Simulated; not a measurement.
# Al₄SbN₃ (ordering on zincblende) by several functionals

All numbers come from a PAW code. Simulation only: non-magnetic, and no claim that this is the phase found in nature.

Al₄SbN₃ as one 8-atom ordering (I-42m) on the zincblende lattice, relaxed with r2SCAN. Space group I-42m (No. 121), tetragonal; conventional cell a = 4.981 Å, c = 8.823 Å, 13.68 Å³ an atom. Around N lie 4 Al at 2.00 Å; around Al lie 3 N at 1.93–2.00 Å and 1 Sb at 2.48 Å; around N lie 4 Al at 1.93 Å; around Sb lie 4 Al at 2.48 Å.

Relaxed lattice by functional, symmetry kept:
```
functional  k mesh  a (Å)  c (Å)  volume (Å³/atom)
       PBE   8×8×8  5.023  8.851             13.96
    r2SCAN   6×6×6  4.981  8.823             13.68
```

Gaps on the r2SCAN cell, each the least over its mesh and the special points:

| level | k mesh | gap (eV) | kind | edges | least direct gap (eV) |
| --- | --- | --- | --- | --- | --- |
| PBE | 8×8×8 | none (overlap 0.54) | – | – | – |
| PBE+SOC | 8×8×8 | none (overlap 0.47) | – | – | – |
| r2SCAN | 8×8×8 | none (overlap 0.27) | – | – | – |
| HSE06 | 4×4×4 | 0.13 | indirect | X → Γ | 0.77 |

All runs use a smearing of 0.02 eV.
Wave cutoffs: 420 eV, 500 eV (r2SCAN).

The HSE06 gap is indirect, 0.13 eV (X to Γ), below the direct gap of 0.77 eV at Γ. PBE+SOC gives no gap: the lowest nominally empty band dips 0.47 eV below the top of the last filled one (its bottom at Γ, the top at X), so the cell is a metal or semimetal at this level.

The levels disagree on the kind of gap: indirect with HSE06; no gap with PBE, PBE+SOC, r2SCAN.

Only the levels marked +SOC include spin-orbit coupling.

The meshes of the hybrids are coarse, so their gaps aren't converged to the digits shown.

Time and hardware: 6 timed runs behind this (inputs of 8 atoms) took 12 to 66 s of wall time each (median 31 s), on 2 threads of AMD EPYC 7R13 (Zen 3), plus one NVIDIA H100 GPU for 2 of the runs. Among them: PBE band structure, 12 s on 2 threads; r2SCAN single point, 14 s on 2 threads; r2SCAN relaxation, 25 s on 2 threads; PBE relaxation, 63 s on 2 threads; HSE06 single point, 66 s on one NVIDIA H100 GPU, with 2 threads. The times give a sense of scale, and aren't a controlled comparison. The hosts were shared with other jobs. The program was a development build.
